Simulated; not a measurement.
# TiO — ⁴⁹Ti nuclear quadrupole resonance

Cell: an entry of the Crystallography Open Database (COD), its atoms then relaxed with PBE in this cell.

Space group C2/m (No. 12); a = 9.3400, b = 4.1420, c = 5.8550 Å, β = 107.53°.

| site | Wyckoff | site symmetry | x | y | z |
| --- | --- | --- | --- | --- | --- |
| Ti1 | 2c | 2/m | 0.0000 | 0.0000 | 0.5000 |
| Ti2 | 4i | m | 0.3384 | 0.0000 | 0.1740 |
| Ti4 | 4i | m | 0.3514 | 0.0000 | 0.6751 |
| O6 | 4i | m | 0.1716 | 0.0000 | 0.3445 |
| O8 | 4i | m | 0.1730 | 0.0000 | 0.8313 |
| O10 | 2b | 2/m | 0.5000 | 0.0000 | 0.0000 |

One atom of each set is listed; the run and its k-mesh use a cell of 10 atoms with edges of 5.11, 5.11, 5.85 Å.

Computed with an electronic-structure code: DFT, r2SCAN, plane waves and PAW, scalar-relativistic, collinear spin, 500 eV cutoff, Γ-centred 10×10×7 k-points, Fermi–Dirac smearing 0.05 eV. Start moments as typed (μB): 2 on each Ti, none on the rest.

⁴⁹Ti: I = 7/2, Q = 247.0 mb (year-2017 value). Static lattice, zero field.

Q: At which frequencies do the ⁴⁹Ti NQR lines lie?

A: For I = 7/2 and η = 0 the lines are |C_Q|/14 times 1, 2 and 3; η shifts the lowest up most. At large η the states mix, and weaker lines appear at sums of the main ones; lines under 5 % of the strongest are left out.

```tsv
site	atoms	V_zz (10²¹ V/m²)	C_Q (MHz)	η	line frequencies (MHz)
Ti1	1	-6.96	-41.6	0.44	4.56, 5.54, 8.73, 10.1
Ti2	2	-2.54	-15.2	0.11	1.13, 2.15, 3.24
Ti4	2	-3.69	-22.1	0.28	1.98, 3.04, 4.69
```

Q: And for ⁴⁷Ti (I = 5/2, Q = 302.0 mb) on Ti1?

A: C_Q scales with Q to -50.8 MHz, with lines at 9.08, 14.7 MHz.

The largest force is 0.3 eV/Å, so the atoms aren't at the calculated equilibrium and relaxing them would move these values. The program didn't check the stability of this electronic state in full, so a lower one may lie near. With no gap above 0.1 eV, as in a metal, the gradients converge slowly in k; expect changes of a tenth or more on a denser mesh. Semilocal functionals can leave a metal where correlation in the d or f shell opens a gap in the real compound, and that would change the values at and beside Ti. The start moments die out, and the run ends without spin.

The run took 1.9 min of wall time (7 min of CPU time) and 2.4 GiB at its peak, on 4 threads of Intel Xeon 6975P-C (Granite Rapids) (x86_64; 16 cores open to the job, memory cap 8.0 GiB, no GPU), a shared host with a load of 0.5 a core.
